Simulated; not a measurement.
# LaSe: the cost of one run

Method: DFT PBE with spin–orbit coupling, plane waves, PAW (the target; the first runs use scalar-relativistic PBE).

2 further runs of the same task are left out: 1 that didn't finish, 1 set aside as unsound or not needed.

## Step 1: Starting point

Symmetry: Fm-3m, No. 225, cubic system. Conventional cell: a = 6.068 Å, b = 6.068 Å, c = 6.068 Å, α = 90.00°, β = 90.00°, γ = 90.00°. La (site symmetry m-3m) is surrounded by 6 Se at 3.03 Å. Se (site symmetry m-3m) is surrounded by 6 La at 3.03 Å.

Coordinates:

```cif
data_structure
_symmetry_space_group_name_H-M 'P 1'
_symmetry_Int_Tables_number 1
_cell_length_a 4.2908
_cell_length_b 4.2908
_cell_length_c 4.2908
_cell_angle_alpha 60.000
_cell_angle_beta 60.000
_cell_angle_gamma 60.000
_cell_volume 55.86
loop_
_atom_site_label
_atom_site_type_symbol
_atom_site_fract_x
_atom_site_fract_y
_atom_site_fract_z
_atom_site_occupancy
La1 La 0.50000 0.50000 0.50000 1
Se1 Se 0.00000 0.00000 0.00000 1
```

## Step 2: At the starting volume (PBE, 6×6×6 mesh)

input.yaml reads:

```yaml
crystal:
  lattice:
    - [0.0, 3.0340465809, 3.0340465809]
    - [3.0340465809, 0.0, 3.0340465809]
    - [3.0340465809, 3.0340465809, 0.0]
  atoms:
    - { symbol: La, position: [0.5, 0.5, 0.5] }
    - { symbol: Se, position: [0.0, 0.0, 0.0] }
basis:
  ecutwfc: 420
  ecutrho_ratio: 4
kpoints:
  mp_grid: { grid: [6, 6, 6] }
hamiltonian:
  xc: pbe
scf:
  occupations: { method: gaussian, width: 0.05 }
output:
  forces: true
  stress: true
  eigenvalues: true
```

The run is started by

```bash
dft run input.yaml --threads 4 --pin off --max-ram 8192MiB --backend cpu --events-out ev --progress --plain --runs-dir out
```

What time and memory should one allow on 4 threads of AMD EPYC (Zen 3), shared host?

About 1 s, with a peak of 0.37 GiB.
